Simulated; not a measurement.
**Structures of Rb3Al: which is lowest?**

Plane-wave DFT with scalar-relativistic PAW potentials, cutoff 420 eV, Γ-centred meshes chosen by cell and gap, Gaussian smearing with energies taken to zero width. Every cell was relaxed (cell and atoms) in a run of its own, within the symmetry of its start. Functional: PBE.

Relaxed structures (starts from databases or built by putting these elements on another compound's sites):
A. Pm-3n, 8 atoms in the computed cell, a = 7.634 Å; sites (symmetry × multiplicity) Rb -4m.2 × 6, Al m-3. × 2; start: built
B. Pm-3m, 4 atoms in the computed cell, a = 6.103 Å; sites (symmetry × multiplicity) Rb 4/mm.m × 3, Al m-3m × 1; start: built
C. I4/mmm, 4 atoms in the computed cell, a = 6.104 Å, c = 11.854 Å; sites (symmetry × multiplicity) Rb -4m2 × 4 + 4/mmm × 2, Al 4/mmm × 2; start: built

Task: Rank them by energy. Could pressure change the order?

Result:
| structure | group | E − E(lowest) (meV/atom) | V (Å³/atom) | gap on mesh (eV) |
| --- | --- | --- | --- | --- |
| C | I4/mmm | 0.0 | 55.21 | 0.00 |
| A | Pm-3n | 1.5 | 55.61 | 0.00 |
| B | Pm-3m | 12.4 | 56.84 | 0.00 |

C and A are level within the 5 meV/atom that separate runs leave open. The two lowest differ in volume by under 3 %, too little for a first-order estimate of what pressure does to that pair (other pairs aren't weighed here). Other structures may lie lower than all of these, and vibrations aren't counted.

Timing: 3 timed runs behind this (PBE cell relaxation; inputs of 4 to 8 atoms) took 18 to 98 s of wall time each, on one thread of Intel Xeon 6975P-C (Granite Rapids). Launch command: `dft run input.yaml --threads 1 --pin off --max-ram 2560MiB --backend cpu --events-out ev --progress --plain --runs-dir out`. The hosts were shared with other jobs. The program was a development build.
